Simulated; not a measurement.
# InGa5N6: the cost of one run

Method: DFT PBE, scalar-relativistic, plane waves, PAW.

### Step 1. The structure to begin with

Symmetry: P-3m1, No. 164, trigonal system. The conventional cell has a = 3.488 Å, b = 3.488 Å, c = 17.085 Å, α = 90.00°, β = 90.00°, γ = 120.00°. In (site symmetry -3m) has 6 N at 2.47 Å as nearest neighbours. Ga (site symmetry 3m) has 6 N at 2.47 Å as nearest neighbours. Around Ga (site symmetry -3m) lie 6 N at 2.47 Å. Around N (site symmetry 3m) lie 6 Ga at 2.47 Å. N (site symmetry 3m) is surrounded by 3 In at 2.47 Å and 3 Ga at 2.47 Å.

As a file:

```xyz
12
Lattice="3.4875 0.0000 0.0000 -1.7438 3.0203 0.0000 0.0000 0.0000 17.0853" Properties=species:S:1:pos:R:3 pbc="T T T"
In    0.0000    0.0000    8.5426
Ga    0.0000    2.0135   14.2377
Ga    1.7438    1.0068   11.3902
Ga    0.0000    2.0135    5.6951
Ga    1.7438    1.0068    2.8475
Ga    0.0000    0.0000    0.0000
N     1.7438    1.0068   15.6615
N     0.0000    0.0000   12.8140
N     0.0000    2.0135    9.9664
N     1.7438    1.0068    7.1189
N     0.0000    0.0000    4.2713
N     0.0000    2.0135    1.4238
```

The start is an ordering of an alloy on its end members' structure types: elements ordered on the sites of the InN type, Ga/In on In (P-3m1, No. 164).

### Step 2. The guess as it stands, on a coarse mesh

Contents of input.yaml:

```yaml
crystal:
  lattice:
    - [3.48751604, 0.0, 0.0]
    - [-1.74375802, 3.02027748, 0.0]
    - [0.0, 0.0, 17.08526952]
  atoms:
    - { symbol: In, position: [0.0, 0.0, 0.5] }
    - { symbol: Ga, position: [0.33333333, 0.66666667, 0.83333333] }
    - { symbol: Ga, position: [0.66666667, 0.33333333, 0.66666667] }
    - { symbol: Ga, position: [0.33333333, 0.66666667, 0.33333333] }
    - { symbol: Ga, position: [0.66666667, 0.33333333, 0.16666667] }
    - { symbol: Ga, position: [0.0, 0.0, 0.0] }
    - { symbol: "N", position: [0.66666667, 0.33333333, 0.91666667] }
    - { symbol: "N", position: [0.0, 0.0, 0.75] }
    - { symbol: "N", position: [0.33333333, 0.66666667, 0.58333333] }
    - { symbol: "N", position: [0.66666667, 0.33333333, 0.41666667] }
    - { symbol: "N", position: [0.0, 0.0, 0.25] }
    - { symbol: "N", position: [0.33333333, 0.66666667, 0.08333333] }
basis:
  ecutwfc: 420
kpoints:
  mp_grid: { grid: [6, 6, 1] }
hamiltonian:
  xc: pbe
scf:
  occupations: { method: gaussian, width: 0.1 }
  lower_state_search: "off"
output:
  forces: true
  stress: true
  eigenvalues: true
```

On the command line:

```sh
$ dft run input.yaml --threads 1 --pin off --max-ram 2560MiB --backend cpu --events-out ev --progress --plain --runs-dir out
```

Q: Estimate wall time and peak memory on 1 thread of Intel Xeon at 2.50GHz (Skylake/Cascade Lake), shared host.

About 10 s, with a peak of 0.47 GiB.
